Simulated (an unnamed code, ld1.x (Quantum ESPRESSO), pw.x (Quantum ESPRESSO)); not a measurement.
barium (Ba): does the PAW potential hold in the solid?

Ba, PAW, made with ld1.x (Quantum ESPRESSO) 7.5 (PBE, scalar-relativistic). Core [Kr] 4d10, reference 5s2 5p6 5d0 6s2 6p0. Waves: 5s (bound): rcut 2.10, rcutus 2.50 bohr; 6s (bound): rcut 2.10, rcutus 2.50 bohr; 5p (bound): rcut 3.00, rcutus 3.35 bohr; 6p (bound, empty): rcut 3.00, rcutus 3.35 bohr; 5d (bound, empty): rcut 2.75, rcutus 3.80 bohr; 5d channel at 3.9 Ry: rcut 2.75, rcutus 3.80 bohr; 4f channel at -0.15 Ry: rcut 2.90, rcutus 3.10 bohr; 4f channel at 1.1 Ry: rcut 2.90, rcutus 3.10 bohr. Local part: all-electron potential smoothed inside 1.90 bohr (lloc = -1). Core correction: Bessel-smoothed model core inside 2.30 bohr. Augmentation charge: PSQ, inside the norm-conserving radii.

Atomic tests: configuration tests: test run stopped at test 5 of 7 (negative norm?); lowest eigenvalue of the overlap operator: -16.77 (s channel); it is negative, so in a basis up to 400 Ry S is not positive definite; density cutoff estimated by the generator: 100 Ry.

Crystal test: bcc Ba in pw.x 7.5, no spin, 9³ k-points, Fermi–Dirac smearing 0.01 Ry, cutoffs 40/320 Ry. The lattice is a test structure that the element need not adopt, and mesh and smearing are coarse.

pw.x input:

```
&control
  calculation='scf', prefix='x', pseudo_dir='./', outdir='./tmp', tstress=.true., disk_io='none'
/
&system
  ibrav=0, nat=1, ntyp=1, ecutwfc=40, ecutrho=320, nbnd=12,
  occupations='smearing', smearing='fd', degauss=0.01
/
&electrons
  conv_thr=1e-09, mixing_beta=0.4, electron_maxstep=70
/
ATOMIC_SPECIES
Ba 1.0 Ba.UPF
CELL_PARAMETERS angstrom
  -2.51468688 2.51468688 2.51468688
  2.51468688 -2.51468688 2.51468688
  2.51468688 2.51468688 -2.51468688
ATOMIC_POSITIONS crystal
Ba 0.0000 0.0000 0.0000
K_POINTS automatic
9 9 9 0 0 0
```

```bash
pw.x < Ba.scf.in > Ba.scf.out
```

How does the run end?

Failed (cdiaghg: S matrix not positive definite). The atomic test gives a lowest overlap eigenvalue of -16.77 in the s channel. The ghost test of this file was not conclusive. Its overlap operator is not positive definite. Atomic configuration tests: test run stopped at test 5 of 7 (negative norm?). The log shows:

```
Message from routine setup:
     using ibrav=0 with symmetry is DISCOURAGED, use correct ibrav instead
     lattice parameter (alat)  =       8.2308  a.u.
     unit-cell volume          =     429.2481 (a.u.)^3
     number of electrons       =        10.00
     number of Kohn-Sham states=           12
     kinetic-energy cutoff     =      40.0000  Ry
     charge density cutoff     =     320.0000  Ry
     scf convergence threshold =      1.0E-09
     Exchange-correlation= SLA  PW   PBX  PBC
     number of k points=    35  Fermi-Dirac smearing, width (Ry)=  0.0100
     iteration #  1     ecut=    40.00 Ry     beta= 0.40
     Error in routine cdiaghg (41):
     S matrix not positive definite
```
